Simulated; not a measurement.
**GdMg2, single run**

input.yaml:

```yaml
crystal:
  lattice:
    - [-0.247381, 3.958284, 4.193269]
    - [4.093176, -0.311883, 4.257771]
    - [4.016484, 3.946093, -0.23519]
  atoms:
    - { symbol: Gd, position: [0.982051, 0.031462, 0.006013], spin: 7.2 }
    - { symbol: Gd, position: [0.219748, 0.256834, 0.266687], spin: 7.2 }
    - { symbol: Mg, position: [0.598038, 0.606914, 0.633348] }
    - { symbol: Mg, position: [0.114463, 0.642176, 0.630761] }
    - { symbol: Mg, position: [0.59762, 0.627253, 0.125459] }
    - { symbol: Mg, position: [0.62803, 0.128231, 0.62596] }
kpoints:
  mp_grid: { grid: [4, 4, 4], shift: [0.0, 0.0, 0.5] }
magnetization:
  spin_polarized: true
scf:
  occupations: { method: gaussian, width: 0.0878 }
hamiltonian:
  pseudopotentials: { kind: nc }
  xc: pbesol
  hubbard: { sites: [{ species: Gd, l: f, u_eff: 4.0 }], double_counting: fll }
basis:
  ecutwfc: 420
output:
  forces: true
  stress: true
  eigenvalues: true
```

Run with:

```bash
dft run input.yaml --threads 1 --pin off --max-ram 2560MiB --backend cpu --events-out ev --progress --plain --runs-dir out
```

Origin of the cell: a strained cell with displaced atoms, so it need not be a known compound.

Output:

```
Error: no pseudopotential record for Gd at <dir> Nothing was run.
  By this build's list the table `kind: nc`, `accuracy: standard` of `hamiltonian.pseudopotentials` has no Gd in this build's library.
Fix: name a record of your own for Gd alone.
  For PBEsol this build's library has no other record for Gd that a `kind: nc` deck can take. What follows is what a deck of another `kind` or functional would find; either is another calculation.
  For LDA (`xc_functional: lda` under `hamiltonian.pseudopotentials`) it has Gd under
    kind: paw      source: jth
  For PBE (`xc_functional: pbe` under `hamiltonian.pseudopotentials`) it has Gd under
    kind: nc       accuracy: lanthanide_3plus (`lanthanide_3plus` for 3+ ions alone)
    kind: paw      source: dft, or accuracy: standard or stringent (the limits of `source: dft`: that key's Limitations)
  To change Gd alone, name a record of the deck's `kind` under `hamiltonian.pseudopotentials.paw`, as `Gd: <path>` (`python -m dft.pseudopotential add <file.upf> <file.paw>` makes one from a UPF file).
  `python` is the interpreter of the environment that holds the engine's wheel, or a checkout's `.venv/bin/python`.
```

The program refused the input.

Caveats: no spin-orbit coupling, though heavy elements are present; the k mesh is coarse if the cell is a metal.

Run time: the run behind this (6 atoms in its input) lasted 0.03 s of wall time on one thread of Arm Neoverse V2, with a peak memory of 0.064 GiB. The host was shared, and the program was a development build.
